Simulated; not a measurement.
What DFT gives for YP

```
CELL_PARAMETERS angstrom
-0.00618 2.84745 2.86070
2.84461 -0.00078 2.85530
2.84988 2.84732 -0.00606
ATOMIC_POSITIONS crystal
P 0.93907 0.02140 0.91146
Y 0.49239 0.44305 0.52669
```

Method: r2SCAN, no spin polarisation; PAW, plane waves to 500 eV, 6×6×6 Γ-centred mesh, fermi-dirac occupations (width 0.1 eV), atoms fixed.

- Electronic structure: The gap is 0.73 eV, indirect (the least direct gap found is 0.94 eV).
- Band edges: Within 0.7 eV of the edges, the states project mainly on P p (72 %) and Y d (24 %) below the gap and on Y d (79 %) and P p (14 %) above it.
- Stress: The pressure is 7.2 GPa (compression positive), so with the atoms held at these fractions the cell would first expand; the forces are large, so a full relaxation may end otherwise. The principal stresses -2.3, -1.0, 25.0 GPa differ, so its shape would change too.
- Forces: The largest is on P1 (and as large on other atoms): 4.14 eV/Å, components (0.28, 4.12, -0.17). It makes 172° with the line to a nearest neighbour, Y2 at 2.37 Å, pointing away from it.
- Charges: Bader charges in e: Y +1.81, P -1.81. In the mean Y gives up most and P takes most.

Origin: a known structure type with other elements, at an estimated volume, so it need not be a known compound. Caveats: atoms or cell far from equilibrium.

Run time: the run behind this (2 atoms in its input) took 32 s (wall time) on one thread (processor not recorded). The program was a development build.
